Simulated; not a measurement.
Y3AlN4 (ordering on wurtzite) by several functionals

All numbers come from a PAW code. No magnetic order. The prototype was imposed, so other structures may be more stable.

Structure: Y3AlN4, ordered on the wurtzite lattice (P3m1) with 8 atoms a cell, at its r2SCAN minimum. The symmetry is P3m1 (No. 156, trigonal); conventional cell a = 3.700 Å, c = 10.944 Å, 16.21 Å³ an atom. Around Al lie 4 N at 1.84–2.17 Å; around Y lie 4 N at 2.23–2.30 Å; around Y lie 5 N at 2.20–2.74 Å; around Y lie 4 N at 2.23–2.31 Å; around N lie 1 Al at 1.84 Å and 3 Y at 2.20 Å; around N lie 4 Y at 2.23–2.30 Å; around N lie 4 Y at 2.23–2.31 Å; around N lie 3 Al at 2.17 Å and 2 Y at 2.31–2.74 Å.

```
CELL_PARAMETERS angstrom
3.69961 0.00000 0.00000
-1.84980 3.20395 0.00000
0.00000 0.00000 10.94360
ATOMIC_POSITIONS crystal
Al 0.33333 0.66667 0.00528
Y 0.33333 0.66667 0.48960
Y 0.66667 0.33333 0.22073
Y 0.66667 0.33333 0.75917
N 0.33333 0.66667 0.17301
N 0.33333 0.66667 0.69977
N 0.66667 0.33333 0.43210
N 0.66667 0.33333 0.97033
```

Relaxed lattice by functional, symmetry kept:

| functional | k mesh | a (Å) | c (Å) | volume (Å³/atom) |
| --- | --- | --- | --- | --- |
| PBE | 12×12×2 | 3.710 | 10.990 | 16.38 |
| r2SCAN | 12×12×2 | 3.700 | 10.944 | 16.21 |

Gaps on the r2SCAN cell, each the least over its mesh and the special points:
```
  level   k mesh  gap (eV)      kind  edges  least direct gap (eV)        rough cost
    PBE  12×12×2      1.63  indirect  L → Γ                   2.18   40 core-seconds
PBE+SOC  12×12×2      1.62  indirect  L → Γ                   2.18  2.7 core-minutes
 r2SCAN  12×12×2      2.01  indirect  L → Γ                   2.59   50 core-seconds
  HSE06    6×6×2      2.63  indirect  L → Γ                   3.22    7 core-minutes
   PBE0    6×6×2      3.32  indirect  L → Γ                   3.91    7 core-minutes
```
PBE: smearing of 0.02 eV; the others have fixed occupations.
Wave cutoffs: 420 eV, 500 eV (r2SCAN).
Costs come from shared machines and give only the order; PBE's includes the band path. The runs had 4 threads of Arm Neoverse V1, on a shared host.

HSE06 gives an indirect gap of 2.63 eV, from L to Γ; the least direct gap is 3.22 eV at Γ. Spin-orbit coupling changes the PBE gap by -0.004 eV, to 1.62 eV.

r2SCAN covers 39 % of the step from PBE to HSE06, while HSE06 needs about 9 times r2SCAN's rough cost (on a coarser mesh). For gaps to 0.1 eV, spin-orbit coupling (up to 0.01 eV here) can be left out. All these functionals give a gap of the same kind, indirect.

r2SCAN (ground state on 6×6×2): The clamped-ion dielectric constant comes out as 5.80 along x and y, 5.69 along z. Born charges, averaged over directions: Al +2.74, Y +2.90 to +3.31, N -3.12 to -2.78 e.

Only the levels marked +SOC include spin-orbit coupling.
